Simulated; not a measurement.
Input

```yaml
crystal:
  lattice:
    - [14.0, 0.0, 0.0]
    - [0.0, 14.4, 0.0]
    - [0.0, 0.0, 14.8]
  atoms:
    - { symbol: Sn, position: [0.5, 0.5, 0.5], spin: 0.01 }
  symmetry: { detect: false, time_reversal: true }
hamiltonian:
  xc: blyp
  pseudopotentials:
    kind: paw
    paw:
      Sn: "pseudopotentials/Sn.paw"
basis:
  ecutwfc: 420
  fft_grid_basis: typed
kpoints:
  mp_grid: { grid: [1, 1, 1], shift: [0, 0, 0] }
magnetization:
  spin_polarized: true
scf:
  occupations: { method: fermi_dirac, width: 0.01 }
output:
  write_density: true
  write_potential: true
  elf: true
  volumetric_format: npy
```

Terminal output

```
Engine: dft, aarch64-unknown-linux-gnu
Pseudopotentials: kind: paw
Pseudopotential: Sn, paw, valence charge 14, recommended cutoff 420 eV (normal) 
Functional definition: BLYP
  parameter beta = 0.0042
  parameter a = 0.04918
  parameter b = 0.132
  parameter c = 0.2533
  parameter d = 0.349
  exchange = b88_x(beta = beta)
  correlation = lyp_c(a = a, b = b, c = c, d = d)
Crystal: 1 atoms, lattice volume = 2983.680 Å³
Basis set: ecut = 420 eV, 58327 PW (Γ), exchange–correlation on 192×200×200 points (8 copies of the dense FFT grid, shifted against one another)
Bands: 12, of which v1, the nominal top of the filled ones, is band 7 counted from 1 (6 counted from 0)
Symmetry: 1 space group operations
k-points: 1
Non-local potential: Sn, projectors of the file, l = 0: 2, l = 1: 2, l = 2: 2, l = 3: 2
PAW form: soft (Blöchl's): semilocal exchange-correlation on the pseudo side does not see the compensation charge
PAW frozen core: Sn, regenerated for the run's functional, and the local potential with it (the file was generated under x = pbe(κ = 0.804, μ = 0.2195149727645171), c = pbe(β = 0.06672455060314922))
PAW one-centre angular grid: Sn, 590 points (default); XC on 64 Gauss nodes
Initial density: superposition of atomic densities (neutral atoms: chi_scale 0, normalization atom)
Starting moments: Σ|m| = 0.01 μB on 1 of 1 site
Initial wavefunctions: pseudopotential atomic-orbital guess
Functional: x = b88, c = lyp
iter 1 solved again at ethr=1.53e-5 eV; its pass at ethr=3.10e-3 eV (dr2=2.14e-3 eV) is discarded
SCF iter   1: F=—  HF=-6037.510863 eV  |F-HF|=—  |Δ(HF+E_count)|=         —  Δρ=2.57e-4 (↑2.57e-4 ↓2.21e-4)  dr2=2.79e-3  dr2_m=6.00e-4  M=0.126 μB ∫|m|=0.126 μB  β_m=1.00  ethr=1.53e-5  ⟨swp⟩=6.0  Hψ=262  notcnv=0
eigensolver tolerance schedule calibrated: the retry pair's looser diagonalisation under-reported the residual by θ = 0.23 (0.10/decade); ethr = c·dr2/N_el runs at the constant in force after the calibration composes with the one it found (an armed cap, an earlier calibration), c = 9.8e-2
spin=Collinear: Resta preconditioning applied to the charge; magnetization (m = ρ↑ − ρ↓) channel mixes plain (no charge-response kernel on spin).
SCF iter   2: F=—  HF=-6037.545970 eV  |F-HF|=—  |Δ(HF+E_count)|=   3.51e-2  Δρ=2.34e-3 (↑2.33e-3 ↓2.34e-3)  dr2=5.44e-4  dr2_m=1.49e-1  M=1.961 μB ∫|m|=1.961 μB  β_m=1.00  ethr=1.53e-5  ⟨swp⟩=4.0  Hψ=55  notcnv=0
...
SCF iter  42: F=—  HF=-6037.950275 eV  |F-HF|=—  |Δ(HF+E_count)|=   3.15e-6  Δρ=6.91e-5 (↑6.91e-5 ↓2.45e-6)  dr2=2.91e-4  dr2_m=3.42e-5  M=2.000 μB ∫|m|=2.000 μB  β_m=0.36  ethr=1.53e-6  ⟨swp⟩=1.5  Hψ=23  notcnv=0  defer=2
SCF iter  43: F=—  HF=-6037.950269 eV  |F-HF|=—  |Δ(HF+E_count)|=   6.36e-6  Δρ=2.29e-5 (↑2.29e-5 ↓1.19e-6)  dr2=3.23e-5  dr2_m=3.71e-6  M=2.000 μB ∫|m|=2.000 μB  β_m=0.68  ethr=1.53e-6  ⟨swp⟩=1.5  Hψ=23  notcnv=0  defer=2
SCF iter  44: F=—  HF=-6037.950266 eV  |F-HF|=—  |Δ(HF+E_count)|=   2.88e-6  Δρ=1.54e-5 (↑1.54e-5 ↓5.63e-7)  dr2=1.45e-5  dr2_m=1.65e-6  M=2.000 μB ∫|m|=2.000 μB  β_m=0.83  ethr=2.27e-7  ⟨swp⟩=3.0  Hψ=30  notcnv=0  defer=2
SCF iter  45: F=—  HF=-6037.950266 eV  |F-HF|=—  |Δ(HF+E_count)|=   1.10e-7  Δρ=1.21e-5 (↑1.21e-5 ↓2.67e-7)  dr2=9.12e-6  dr2_m=9.88e-7  M=2.000 μB ∫|m|=2.000 μB  β_m=0.62  ethr=1.02e-7  ⟨swp⟩=1.0  Hψ=22  notcnv=0  defer=2
SCF iter  46: F=—  HF=-6037.950266 eV  |F-HF|=—  |Δ(HF+E_count)|=   3.22e-8  Δρ=2.34e-5 (↑2.34e-5 ↓1.47e-6)  dr2=3.25e-5  dr2_m=3.98e-6  M=2.000 μB ∫|m|=2.000 μB  β_m=0.62  ethr=6.41e-8  ⟨swp⟩=3.0  Hψ=38  notcnv=0  defer=2
iter 47 did not close the SCF: its close was put off for the exchange–correlation potential of the local minority spin (scf_convergence_deferred on its scf_iter line)
SCF iter  47: F=-6037.950265 eV  HF=-6037.950265 eV  |F-HF|=3.95e-9  |Δ(HF+E_count)|=   2.55e-7  Δρ=9.05e-7 (↑9.05e-7 ↓1.14e-7)  dr2=4.61e-8  dr2_m=6.13e-9  M=2.000 μB ∫|m|=2.000 μB  β_m=0.69  ethr=7.02e-10  ⟨swp⟩=11.5  Hψ=162  notcnv=0
iter 48 met the thresholds in force, and the SCF goes on: an eigenvalue changes by 4.49 meV, over its tolerance of 1.00 meV (output.eigenvalues, Limitations)
SCF iter  48: F=-6037.950265 eV  HF=-6037.950265 eV  |F-HF|=1.71e-9  |Δ(HF+E_count)|=   2.39e-9  Δρ=4.56e-7 (↑4.56e-7 ↓1.51e-8)  dr2=1.32e-8  dr2_m=1.46e-9  M=2.000 μB ∫|m|=2.000 μB  β_m=0.76  ethr=3.24e-10  ⟨swp⟩=4.5  Hψ=79  notcnv=0
SCF iter  49: F=-6037.950265 eV  HF=-6037.950265 eV  |F-HF|=3.36e-10  |Δ(HF+E_count)|=  2.73e-12  Δρ=1.83e-7 (↑1.83e-7 ↓5.40e-9)  dr2=2.08e-9  dr2_m=2.26e-10  M=2.000 μB ∫|m|=2.000 μB  ethr=9.27e-11  ⟨swp⟩=1.5  Hψ=55  notcnv=0
SCF 1 converged in 49 iterations: F = -6037.950265 eV  dr2 = 2.08e-9
iteration 49: the least curvature of the free energy that was read at this close is 0.625 (0.921 in the run's own bands): not negative
smearing (spin ↑): bands 6 to 8 share 2.000 electrons (bands counted from 0; each is filled to between 0.6665 and 0.6668 of a full level; at each k-point the levels lie within 1.4e-5 eV, against a smearing width of 0.0100 eV). The entropy term TS of this state is 0.0191 eV
SCF converged after 49 iterations
an eigenvalue changed by more than its tolerance at an iteration that met the thresholds in force, so the SCF went on 1 time: the last check found none over its tolerance
Magnetization: 2.0000 μB (8.0000 up, 6.0000 down)
Absolute magnetization: 2.0069 μB (∫|ρ↑−ρ↓|, with the PAW one-centre terms)
Spin contamination: 0.0003 ħ² per cell (⟨S²⟩ above its minimum at these occupations)
Per-site moments (μB) at R_I (Å): [(1.9998491617616994, 5.775)]
Free energy (F): -6037.950265 eV
Harris-Foulkes:  -6037.950265 eV  (|F-HF|=3.36e-10)
Internal energy: -6037.931170 eV  (E = F + TS)
E sigma→0 (E₀):  -6037.940718 eV
Entropy (-TS):   -0.019095 eV (-19.095 meV/atom)
Fermi energy:    -3.752037 eV
--- Per-component energies (eV) ---
  E_band       = -280.892271
  E_kinetic    = 184.534885
  E_local      = -2768.153184  (includes V_loc(G=0)·N_el)
  E_nonlocal   = -33.552678
  E_hartree    = 1387.564021
  E_xc         = -378.283320
  E_vxc        = -91.264867  (∫ρ·V_xc dr)
  E_paw        = -4152.012922  (= ΣΔE_a)
  E_vpaw       = -347.584538  (= ΣTr[D̂ρ^β])
  E_aug_tail   = -0.000000  (compensation charges beyond the density's cutoff)
  E_ewald      = -277.901696
  E_core_change = -0.126277  (= ΣΔE_core)
  E_smearing   = -0.019095  (= −TS)
  E_closure    = 0.000000  (closes the sum)
  Σ components = -6037.950265   (vs F -6037.950265, Δ=0.00e0)
--- Band table (eV) ---
  k-point 0 ↑: bands = ["-25.3783", "-25.3783", "-25.3783", "-25.3782", "-25.3782", "-10.6198", "-3.7590", "-3.7590", "-3.7590", "-0.3723", "0.4820", "0.5276"]
  k-point 0 ↓: bands = ["-25.2303", "-25.2303", "-25.2302", "-25.2302", "-25.2302", "-9.7119", "-2.8473", "-2.8473", "-2.8473", "-0.1327", "0.5820", "0.7065"]
```

Launched by

```sh
dft run input.yaml --threads 4 --pin off --max-ram 8192MiB --backend cpu --events-out ev --progress --plain --runs-dir out
```

On 4 threads of Arm Neoverse N1 (shared host) this took about 62 s of wall time and 230 s of CPU time, with 1.8 GiB at the peak.
